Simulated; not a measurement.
input.yaml

```yaml
crystal:
  lattice:
    - [4.8410418714, 0.0, 0.0]
    - [0.0, 4.8410418714, 0.0]
    - [0.0, 0.0, 4.8410418714]
  atoms:
    - { symbol: Os, position: [1.0, 0.0, 1.0] }
    - { symbol: Os, position: [0.5, 0.5, 0.5] }
    - { symbol: Os, position: [0.25, 1.0, 0.5] }
    - { symbol: Os, position: [0.75, 0.0, 0.5] }
    - { symbol: Os, position: [0.5, 0.25, 1.0] }
    - { symbol: Os, position: [0.5, 0.75, 0.0] }
    - { symbol: Os, position: [0.0, 0.5, 0.25] }
    - { symbol: Os, position: [1.0, 0.5, 0.75] }
hamiltonian:
  xc: lda
  pseudopotentials:
    kind: paw
    paw:
      Os: "pseudopotentials/Os.paw"
basis:
  ecutwfc: 420
  fft_grid_basis: typed
kpoints:
  mp_grid: { grid: [7, 7, 7], shift: [0, 0, 0] }
magnetization:
  spin_polarized: false
scf:
  occupations: { method: fermi_dirac, width: 0.1 }
```

Terminal output

```
Warning: the record states the generating functional pbe (its physics header spells it `PBE`), which answers neither for hamiltonian.xc's functional nor for the lda family's — results may be inconsistent (PPs are generated against a specific XC)
Engine: dft, x86_64-unknown-linux-gnu
Pseudopotentials: kind: paw
Pseudopotential: Os, paw, valence charge 16, recommended cutoff 420 eV (normal) 
Functional definition: SPW92
  exchange = slater_x
  correlation = pw_c
Crystal: 8 atoms, lattice volume = 113.453 Å³
Basis set: ecut = 420 eV, 2205 PW (Γ)
Bands: 77, of which v1, the nominal top of the filled ones, is band 64 counted from 1 (63 counted from 0)
Symmetry: 48 space group operations
Space group: Pm-3n (ITA 223), of the structure as read, at distance tolerance 4.8e-5 Å
k-points: 20 of 343
Non-local potential: Os, projectors of the file, l = 0: 3, l = 1: 2, l = 2: 2, l = 3: 1
PAW form: soft (Blöchl's): semilocal exchange-correlation on the pseudo side does not see the compensation charge
PAW frozen core: Os, regenerated for the run's functional, and the local potential with it (the file was generated under x = pbe(κ = 0.804, μ = 0.2195149727645171), c = pbe(β = 0.06672455060314922))
PAW one-centre angular grid: Os, 590 points (default); XC on 64 Gauss nodes
Initial density: superposition of atomic densities (neutral atoms: chi_scale 0, normalization atom), corrected by the library's trained network
Initial wavefunctions: pseudopotential atomic-orbital guess
Functional: x = slater, c = lda
SCF iter   1: F=—  HF=-88942.793543 eV  |F-HF|=—  |Δ(HF+E_count)|=         —  Δρ=9.01e-3  dr2=8.02e-2  ethr=1.77e-3  ⟨swp⟩=5.0  Hψ=4797  notcnv=0
SCF iter   2: F=—  HF=-88942.788583 eV  |F-HF|=—  |Δ(HF+E_count)|=   4.96e-3  Δρ=4.87e-3  dr2=2.42e-2  ethr=6.26e-5  ⟨swp⟩=1.6  Hψ=1800  notcnv=0
SCF iter   3: F=—  HF=-88942.785768 eV  |F-HF|=—  |Δ(HF+E_count)|=   2.82e-3  Δρ=5.04e-4  dr2=2.89e-4  ethr=1.89e-5  ⟨swp⟩=1.9  Hψ=1694  notcnv=0
SCF iter   4: F=—  HF=-88942.785717 eV  |F-HF|=—  |Δ(HF+E_count)|=   5.14e-5  Δρ=1.07e-4  dr2=8.82e-6  ethr=2.26e-7  ⟨swp⟩=2.0  Hψ=2159  notcnv=0
SCF iter   5: F=—  HF=-88942.785724 eV  |F-HF|=—  |Δ(HF+E_count)|=   7.18e-6  Δρ=2.17e-5  dr2=4.00e-7  ethr=6.89e-9  ⟨swp⟩=2.0  Hψ=2113  notcnv=0
SCF iter   6: F=-88942.785724 eV  HF=-88942.785724 eV  |F-HF|=8.38e-9  |Δ(HF+E_count)|=   1.11e-7  Δρ=3.22e-6  dr2=1.29e-8  ethr=7.81e-11  ⟨swp⟩=2.8  Hψ=2928  notcnv=0
SCF 1 converged in 6 iterations: F = -88942.785724 eV  dr2 = 1.29e-8
SCF converged after 6 iterations
Free energy (F): -88942.785724 eV
Harris-Foulkes:  -88942.785724 eV  (|F-HF|=8.38e-9)
Internal energy: -88942.497675 eV  (E = F + TS)
E sigma→0 (E₀):  -88942.641699 eV
Entropy (-TS):   -0.288049 eV (-36.006 meV/atom)
Fermi energy:    25.496319 eV
--- Per-component energies (eV) ---
  E_band       = -600.315539
  E_kinetic    = 4514.146151
  E_local      = -6528.088387  (includes V_loc(G=0)·N_el)
  E_nonlocal   = 42.705142
  E_hartree    = 2686.668514
  E_xc         = -2123.068258
  E_vxc        = -2274.236978  (∫ρ·V_xc dr)
  E_paw        = -69982.973031  (= ΣΔE_a)
  E_vpaw       = -1728.179053  (= ΣTr[D̂ρ^β])
  E_aug_tail   = -0.000722  (compensation charges beyond the density's cutoff)
  E_ewald      = -17554.788955
  E_core_change = 2.901872  (= ΣΔE_core)
  E_smearing   = -0.288049  (= −TS)
  E_closure    = 0.000000  (closes the sum)
  Σ components = -88942.785724   (vs F -88942.785724, Δ=0.00e0)
```

Time and hardware: the run behind this (8 atoms in its input) took 5.2 s (wall time) on 2 threads (processor not recorded). The program was a development build.
